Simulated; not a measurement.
# An added P started as a split pair with a B atom in zincblende BP, 65 atoms, charge 0

All numbers come from an electronic-structure code (PAW, plane waves, no spin–orbit coupling) at the single k point (¼, ¼, ¼) without its symmetry partners. The atoms were relaxed with PBEsol in a fixed cell; other functionals are single points on those atoms unless said otherwise. The valence top and gap of the host come from its small cell on a dense mesh, with the band extrema sought between the mesh points, lined up by the mean potential, PBEsol gap 1.11 eV, r²SCAN gap 1.39 eV.

Cell: a = 9.040 Å, b = 9.040 Å, c = 9.040 Å, α = 90.00°, β = 90.00°, γ = 90.00°.

Nearest atoms after relaxation, from the placed atom (for vacancies from the middle of the vacant sites): B at 1.85 Å, B at 1.89 Å, P at 1.99 Å, P at 2.55 Å, P at 2.62 Å, B at 2.62 Å, B at 2.84 Å, P at 2.91 Å.

Chemical potentials μ are those of reference phases of the elements at zero temperature by the same functional (the usual solids, diamond for C, grey Sn, and the molecules H2, N2, O2, F2, Cl2, Br2 and S8).

| functional | E(defect) − E(host) − Σ nμ + q·E_VBM (eV) | monopole (eV) | alignment (eV) | formation energy at E_F = VBM (eV) | moment (μB) | wall time, shared host |
| --- | --- | --- | --- | --- | --- | --- |
| PBEsol | 7.13 | 0.00 | 0.00 | 7.13 | 1.0 | 16 s on NVIDIA GB300 (relaxation) |
| r²SCAN | 8.09 | 0.00 | 0.00 | 8.09 | 1.0 | 6.6 s on NVIDIA GB300 |

r²SCAN one-electron levels near the gap (the ten most localised at most), from the host's valence top:

| level (eV) | spin | filling | atoms sharing it | element of the atom with most weight |
| --- | --- | --- | --- | --- |
| -0.07 | up | 1.00 | 17.1 | P |
| 0.15 | down | 1.00 | 11.8 | P |
| 0.23 | up | 1.00 | 13.5 | P |
| 0.83 | down | 0.00 | 11.7 | P |

All elements are taken at their own reference at once; growth conditions shift these energies, within the limits that competing phases set.

One k point and a cell of this size can leave errors of several tenths of an eV in such numbers.
